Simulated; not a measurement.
An ordered 4-atom cell of Sr2TeS on the rocksalt lattice (P4/mmm) at its r2SCAN geometry, run in a plane-wave code at 2 levels of theory. Values at 0 K without nuclear motion; spin polarisation is off, and the phase may be a hypothetical one.

The r2SCAN input:
```yaml
crystal:
  lattice:
    - [4.5333613597, 0.0, 0.0]
    - [0.0, 4.5333613597, 0.0]
    - [0.0, 0.0, 6.4137234993]
  atoms:
    - { symbol: S, position: [0.0, 0.0, 0.0] }
    - { symbol: Sr, position: [0.0, 0.0, 0.5] }
    - { symbol: Te, position: [0.5, 0.5, 0.5] }
    - { symbol: Sr, position: [0.5, 0.5, 0.0] }
kpoints:
  mp_grid: { grid: [6, 6, 4] }
  band_path:
    path:
      - [0.0, 0.0, 0.0]
      - [0.0, 0.5, 0.0]
      - [0.5, 0.5, 0.0]
      - [0.0, 0.0, 0.5]
      - [0.0, 0.5, 0.5]
      - [0.5, 0.5, 0.5]
    npoints: 1
hamiltonian:
  xc: r2scan
scf:
  occupations: { method: fixed }
  n_extra_bands: 5
output:
  forces: true
  stress: true
  eigenvalues: true
  write_density: true
  write_potential: true
  elf: true
  volumetric_format: npy
```

Main results, then, where recorded, the levels near the gap in eV from the Fermi energy (columns number the bands from 0), one row a point of the path (Γ, X, M, Z, R, A):
```
Crystal: 4 atoms, lattice volume = 131.811 Å³
Symmetry: 16 space group operations
Space group: P4/mmm (ITA 123)
```
```
Basis set: ecut = 500 eV, 3347 PW (Γ)
k-points: 30 of 144
SCF 1 converged in 6 iterations: F = -15019.471072 eV  dr2 = 2.01e-8
Free energy (F): -15019.471072 eV
Fermi energy:    5.866122 eV
--- Stress (GPa, compression-positive) ---
       -0.000868       0.000000       0.000000
        0.000000      -0.000868       0.000000
        0.000000       0.000000      -0.002245
  P = ⅓ Tr σ = -0.0013 GPa (-0.013 kbar)
```
```tsv
band_16	band_17	band_18	band_19	band_20	band_21	band_22	band_23
-0.644	-0.644	-0.049	0.000	0.000	2.376	3.665	4.223
-1.815	-1.114	-1.057	-0.999	-0.939	4.629	5.498	5.530
-1.768	-0.667	-0.644	-0.644	-0.605	2.455	2.455	5.086
-1.467	-0.517	-0.517	-0.340	-0.340	2.764	3.553	4.688
-2.535	-1.126	-1.050	-1.024	-0.985	4.619	5.199	6.083
-1.527	-1.522	-1.245	-1.245	-1.240	4.408	4.408	5.128
```

With r2SCAN the gap is 2.38 eV and direct, at Γ.

Problem. In the first input these blocks are replaced (the band path and keys that only write files left aside):
```yaml
kpoints:
  mp_grid: { grid: [4, 4, 4] }
hamiltonian:
  xc: hse06
```
What comes out?

Solution.
```
Basis set: ecut = 420 eV, 2541 PW (Γ)
k-points: 18 of 64
SCF 1 stopped early in 3 iterations: F = -14977.889658 eV  dr2 = 3.88e-5
Exchange kernel: α = 0.2500, screened, ω = 0.2079 Å⁻¹, Wigner–Seitz truncation, v(0) = 1044.0628 eV·Å³, q-mesh 4×4×4
SCF 2 stopped early in 7 iterations: F = -14988.545554 eV  dr2 = 4.86e-7
hybrid outer 1: dexx = +9.108e-3 eV, tail = 4.84e-5 eV
SCF 3 converged in 4 iterations: F = -14988.545605 eV  dr2 = 1.28e-9
hybrid outer 2: dexx = +2.719e-7 eV, tail = 8.54e-9 eV, Δε = 1.23e-3 eV
Free energy (F): -14988.545605 eV
Fermi energy:    5.552444 eV
--- Stress (GPa, compression-positive) ---
       -0.128976       0.000000       0.000000
        0.000000      -0.128976       0.000000
        0.000000       0.000000      -0.166706
  P = ⅓ Tr σ = -0.1416 GPa (-1.416 kbar)
```
```tsv
band_16	band_17	band_18	band_19	band_20	band_21	band_22	band_23
-0.740	-0.740	-0.071	0.000	0.000	2.770	3.858	4.730
-2.029	-1.169	-1.140	-1.093	-1.067	5.102	5.993	6.017
-1.941	-0.791	-0.729	-0.729	-0.630	2.860	2.860	5.323
-1.652	-0.622	-0.622	-0.336	-0.336	3.165	4.029	5.025
-2.768	-1.164	-1.134	-1.127	-1.114	4.942	5.497	6.644
-1.631	-1.610	-1.413	-1.413	-1.405	4.883	4.883	5.633
```
HSE06 gives a direct gap of 2.77 eV at Γ. The mean stress, -0.1 GPa, is small, and the program warns that its thresholds are loose for a hybrid's stress.

The hybrids run on coarser meshes, which limits their stresses and small splittings of levels.

Totals of different functionals can't be compared.

No spin-orbit coupling is included; it can move band edges with weight on the heavy atoms by tenths of an eV.

The meshes of the hybrids are coarse, so their gaps aren't converged to the digits shown.

Run times: 5 timed runs behind this (inputs of 4 atoms) needed 14 s to 3.4 min of wall time each (median 22 s), on 2 threads of Arm Neoverse N1. Among them: r2SCAN single point, 22 s; r2SCAN relaxation, 52 s; HSE06 single point, 3.4 min. Launch command: `dft run input.yaml --threads 2 --pin off --max-ram 2211MiB --backend cpu --events-out ev --progress --plain --runs-dir out`. Each time covers all that its run computed. The hosts were shared, so the times are rough. The program was a development build.
